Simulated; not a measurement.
Cu Kα1 powder pattern (kinematic, no thermal factors).
2θ (°) (relative intensity): 14.11 (100), 16.58 (6), 21.83 (6), 28.43 (5), 28.92 (23), 32.31 (61), 33.09 (2), 33.51 (1), 36.52 (2), 41.00 (45), 43.23 (2), 44.51 (1), 44.84 (1), 47.24 (2), 51.24 (17), 52.85 (21), 53.43 (19), 53.95 (1), 58.84 (2), 59.65 (4), 59.91 (3), 61.89 (9), 66.87 (7), 67.62 (10), 69.23 (3), 75.75 (2), 76.71 (7), 81.75 (5), 82.69 (2), 83.03 (2), 84.42 (8), 88.92 (4), 89.62 (10)

The pattern is computed from a structure relaxed with DFT PBE, scalar-relativistic, plane waves, PAW. No spin polarisation. Its elements are Pd, Pt, S.

Task: Give the structure.

Result: Pd$_{2}$PtS$_{6}$.
Space group P-31m (No. 162). a = 6.171 Å, b = 6.171 Å, c = 6.273 Å, α = 90.00°, β = 90.00°, γ = 120.00°
```
atom  site  symmetry       x       y       z
  Pd    2c       3.2  0.6667  0.3333  0.0000
  Pt    1a      -3.m  0.0000  0.0000  0.0000
   S    6k       ..m  0.6669  0.6669  0.1970
```

A pattern alone doesn't exclude other cells with like lines; this is the one computed.

The cell was found from a structure generator's guess, not taken from experiment. No dispersion correction is applied, so the spacing between layers, chains or molecules is poorly fixed.

Wall times with 9 atoms in the input, where recorded: PBE cell relaxation, 25 s; PBE single point, 2 min. They ran on one thread of Intel Xeon 6975P-C (Granite Rapids). Launch command: `dft run input.yaml --threads 1 --pin off --max-ram 2560MiB --backend cpu --events-out ev --progress --plain --runs-dir out`. This isn't a like-for-like benchmark. The hosts were shared, and the program was a development build.
